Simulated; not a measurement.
Below is a relaxed structure of BaBi2O3. The cell was found from a structure generator's guess, not taken from experiment.

The calculation used an electronic-structure code, DFT PBE, scalar-relativistic, plane waves, PAW. Cutoff 420 eV, Γ-centred mesh, Gaussian smearing, no spin polarisation.

```xyz
6
Lattice="6.1593 0.0000 0.0000 -3.0796 5.3341 0.0000 0.0000 0.0000 3.5508" Properties=species:S:1:pos:R:3 pbc="T T T"
Ba    0.0000    0.0000    1.7754
Bi    0.0000    3.5561    1.7754
Bi    3.0796    1.7780    1.7754
O     1.5398    2.6670    0.0000
O    -1.5398    2.6670    0.0000
O     3.0796    0.0000    0.0000
```

The zero of energy is the elements' standard structures at the same level (O₂ as a molecule); no fitted shifts are applied.

Task: Find its symmetry and describe it.

Result: P6/mmm (No. 191). Conventional cell: a = 6.159 Å, c = 3.551 Å. Ba is surrounded by 2 Ba at 3.55 Å, 12 O at 3.55 Å and 6 Bi at 3.56 Å; Bi is surrounded by 6 O at 2.51 Å, 5 Bi at 3.55–3.56 Å and 3 Ba at 3.56 Å; O has 4 Bi at 2.51 Å, 4 O at 3.08 Å, 2 O at 3.55 Å and 4 Ba at 3.55 Å.

Task: What is its formation energy per atom?

Result: −0.80 eV/atom. A negative formation energy is needed for stability but isn't enough: competing phases decide.

Task: Is it a metal?

Result: Yes, bands cross the Fermi level on the 6×6×10 mesh.

Task: From what recipe could a structure generator have reached it?

Result: One such recipe: 4-, 6-connected net, the two elements on its two kinds of vertex, guests in its cages (P6/mmm, No. 191). Other recipes can lead to the same cell.

The last run used a 6×6×10 mesh (in the run's order of axes) for its 6-atom cell and Gaussian smearing of 0.10 eV. Spin–orbit coupling, which can matter for Bi, is left out. A structure relaxed within its symmetry needn't be a true minimum.

Wall time of the runs with 6 atoms in the input, where recorded: PBE single point, 5.4 s; PBE cell relaxation (2 runs), 54 to 70 s each. They ran on one thread of Arm Neoverse V1. Launch command: `dft run input.yaml --threads 1 --pin off --max-ram 2560MiB --backend cpu --events-out ev --progress --plain --runs-dir out`. The times give a sense of scale, and aren't a controlled comparison. The hosts were shared with other jobs. The program was a development build.
